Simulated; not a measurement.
All numbers below come from DFT PBE, scalar-relativistic, plane waves, PAW. All cells share a 420 eV cutoff and Γ-centred k meshes spaced at most about 0.3 Å⁻¹ (about 0.25 or finer for metals, 2π included). Collinear spin in cells that started with moments and kept them past the coarse steps, no spin elsewhere.

All energies are static (0 K, no zero-point motion). All come from trial cells, and lower structures may exist.

**Question.** Order these relaxed structures of CrCdC₄N₄ by energy, lowest first, with the energy over the lowest of them.
1. Space group P-43m (No. 215), cubic, a = 6.248 Å. Around Cr lie 4 C at 2.05 Å; Cd is surrounded by 4 N at 2.19 Å; C has 1 N at 1.17 Å and 1 Cr at 2.05 Å; around N lie 1 C at 1.17 Å and 1 Cd at 2.19 Å.
2. Space group P-42m (No. 111), tetragonal, a = 6.940 Å, c = 4.392 Å. Around Cr lie 4 C at 2.05 Å; Cd is surrounded by 4 N at 2.20 Å; C has 1 N at 1.17 Å and 1 Cr at 2.05 Å; N has 1 C at 1.17 Å and 1 Cd at 2.20 Å.

**Answer.** 2 (0 meV/atom), 1 (77 meV/atom). Forms: 2 P-42m, moments up to 2.8 μB; 1 P-43m, moments up to 2.7 μB. Even the lowest lies +0.37 eV/atom against the elements.

Another magnetic order may lie lower. Cells relaxed within their symmetry can be saddle points. The P-42m cell of CrCdC4N4 came from shaking the P-43m one. Some structure types and database cells were kept out of the candidates from the start, so a known form may be missing.

Of two of the runs behind this (PBE cell relaxation; inputs of 10 atoms), the shorter took 60 s of wall time and the longer 3.6 min, on one thread of AMD EPYC 9R45 (Zen 5). Launch command: `dft run input.yaml --threads 1 --pin off --max-ram 2560MiB --backend cpu --events-out ev --progress --plain --runs-dir out`. The hosts were shared, so the times are rough. The program was a development build.
